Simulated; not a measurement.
MgZrN2, ordered on the rocksalt lattice (R-3m) with 4 atoms a cell, relaxed with r2SCAN in a plane-wave code. The symmetry is R-3m (No. 166, trigonal); conventional cell a = 3.214 Å, c = 15.384 Å, 11.47 Å³ an atom. Around Mg lie 6 N at 2.29 Å; around Zr lie 6 N at 2.22 Å; around N lie 3 Zr at 2.22 Å and 3 Mg at 2.29 Å.

The axes x, y and z are those of this cell:
```yaml
crystal:
  lattice:
    - [1.60679, 0.92768, 5.12784]
    - [-1.60679, 0.92768, 5.12784]
    - [0.00000, -1.85536, 5.12784]
  atoms:
    - { symbol: Mg, position: [0.00000, 0.00000, 0.00000] }
    - { symbol: Zr, position: [0.50000, 0.50000, 0.50000] }
    - { symbol: N, position: [0.24612, 0.24612, 0.24612] }
    - { symbol: N, position: [0.75388, 0.75388, 0.75388] }
```

Unstrained: The PBE gap is indirect, 1.072 eV (Γ to F), below the direct gap of 2.076 eV at F. The r2SCAN gap is indirect, 1.454 eV (Γ to F), below the direct gap of 2.488 eV at F. With HSE06 the valence top lies at Γ and the conduction bottom at F, 2.042 eV higher; the smallest vertical gap, at F, is 3.177 eV. Meshes: PBE 10×10×10, r2SCAN 10×10×10, HSE06 6×6×6. Strains are changes of length per length, and xy shears are angles. After each strain the atoms were relaxed again with r2SCAN within the symmetry that the strain leaves, so tilts or polar shifts that break it weren't tested; points keep the names that they have in the unstrained zone. No spin polarisation and no zero-point or thermal motion; the cell was built from a prototype and may be hypothetical.

(1) Estimate what epitaxial +1.0 % in the xy plane, free normal strain -0.36 % does to the gap.

(2) Apply xy shear, engineering strain (angle) -0.5 %. How far does the gap move, against the unstrained cell?

(3) Apply isotropic -2.0 % on every length. How far does the gap move, against the unstrained cell?

(4) Apply uniaxial -4.0 % along z, other directions held. How far does the gap move, against the unstrained cell?

(5) Order the strained cells by their HSE06 gap, smallest first.
A. uniaxial -4.0 % along z, other directions held
B. isotropic -2.0 % on every length
C. xy shear, engineering strain (angle) -0.5 %
D. epitaxial +1.0 % in the xy plane

Results:

(1) PBE: the gap goes from 1.072 to 1.149 eV (+0.077 eV); the edges go from Γ → F to Γ–F (0.20) → F; with r2SCAN the top three valence levels at Γ, grouped 2+1 from the top over 107 meV, become 2+1 over 27 meV. r2SCAN: the gap goes from 1.454 to 1.527 eV (+0.073 eV); the edges go from Γ → F to Γ–F (0.20) → F. HSE06: the gap goes from 2.042 to 2.121 eV (+0.079 eV). The r2SCAN energy rises by 3.7 meV an atom.

(2) PBE: the gap goes from 1.072 to 1.058 eV (-0.014 eV); with r2SCAN the top three valence levels at Γ, grouped 2+1 from the top over 107 meV, become 1+1+1 over 120 meV. r2SCAN: the gap goes from 1.454 to 1.439 eV (-0.015 eV). HSE06: the gap goes from 2.042 to 2.027 eV (-0.015 eV). The r2SCAN energy rises by 0.2 meV an atom.

(3) PBE: the gap goes from 1.072 to 0.945 eV (-0.127 eV); with r2SCAN the top three valence levels at Γ, grouped 2+1 from the top over 107 meV, become 2+1 over 76 meV. r2SCAN: the gap goes from 1.454 to 1.328 eV (-0.126 eV). HSE06: the gap goes from 2.042 to 1.914 eV (-0.128 eV). The r2SCAN energy rises by 26.2 meV an atom.

(4) PBE: the gap goes from 1.072 to 0.975 eV (-0.097 eV); with r2SCAN the top three valence levels at Γ, grouped 2+1 from the top over 107 meV, become 1+2 over 178 meV. r2SCAN: the gap goes from 1.454 to 1.345 eV (-0.109 eV). HSE06: the gap goes from 2.042 to 1.938 eV (-0.104 eV). The r2SCAN energy rises by 21.5 meV an atom.

(5) B (1.91 eV), A (1.94 eV), C (2.03 eV), D (2.12 eV).

The splittings at Γ are without spin-orbit coupling, which regroups them where it is of like size or larger.

Wall-clock times with 4 atoms in the input: PBE single point (5 runs), 3.4 to 17 s each; r2SCAN single point (5 runs), 9.8 to 38 s each; HSE06 single point (5 runs), 2.4 to 3.8 min each. They ran on 2 threads (processor not recorded). Each time covers all that its run computed. The program was a development build.
